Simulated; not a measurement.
## Charge transition levels of Ag started on a Si site in diamond Si

Supercell of 216 atoms (a = 16.298 Å, b = 16.298 Å, c = 16.298 Å, α = 90.00°, β = 90.00°, γ = 90.00°), the single k point (¼, ¼, ¼) without its symmetry partners, the program with PAW and plane waves, without spin–orbit coupling. Each charge state was relaxed with PBEsol; where several starts ran, each row takes the lowest. The valence top and gap of the host come from its small cell on a dense mesh, with the band extrema sought between the mesh points, lined up by the mean potential. Energies hold the monopole and alignment terms (assumed dielectric constant 11.7) and put the Fermi level at the host's valence top.

PBEsol (host gap 0.46 eV):

```
charge  energy less that of q = +2 (eV)  moment (μB)  nearest atoms to the placed atom or the middle of the vacant sites (Å)
    +2                            0.000          1.0                                      Si 2.45, Si 2.46, Si 2.47, Si 2.47
     0                           -0.129          1.0                                      Si 2.39, Si 2.41, Si 2.44, Si 2.44
```

(1) Where do the PBEsol transition levels lie? A level (q/q′) is [E(q′) − E(q)]/(q − q′).

A level within a few tenths of an eV of an edge may be shallow, or near the edge only because that functional's gap is too small. A cell of this size at one k point can't place a shallow carrier.

A level outside the gap means that one of its two charge states isn't stable for a Fermi level in the gap, in this cell.

## Answers

(1) Among the charges computed, from the valence top: (+2/0) at -0.06 eV, below the gap, across charges that are missing here (it is a level only if those are never the lowest).

Between the two charge states computed, neutral Ag is favoured over the doubly positive state for a Fermi level at the valence top, but the crossing at -0.06 eV is too close to the edge for a firm ordering. Substitutional Ag is best pictured as a closed d shell inside a silicon vacancy, its s electron joining those of the dangling bonds in vacancy-like t2 orbitals. Both charge states have an odd electron count, and the moment of 1.0 μB in each fits one unpaired electron. The listed Ag–Si distances are longer in the +2 state, which suggests that the electrons removed help to bind Ag to its neighbours, though some of the charge may instead have come from valence-band states.

The result doesn't contradict the deep donor level known for Ag in silicon. A (+2/0) crossing is the mean of the (+2/+1) and (+1/0) levels, so the single donor level could lie in the gap while the second lies below it. The known acceptor level remains untested, since it needs a negative charge state.

Wall times, where recorded: PBEsol single point (2 atoms), 2.1 s on one NVIDIA GB300 GPU, with 8 threads; PBEsol relaxation (2 runs, 216 atoms), 19 to 39 s each on one NVIDIA GB200 GPU, with 8 threads. They ran on one NVIDIA GB200 or GB300 GPU, with 8 threads of Arm Neoverse V2. Launch command of the longest: `dft run in.yaml --threads 8 --pin off --max-ram 118750MiB --runs-dir r --events-out ev --progress --plain --backend cuda --devices 0, --max-vram 170GiB`. The times give a sense of scale, and aren't a controlled comparison. The machines were shared with other jobs. The program was a development build.
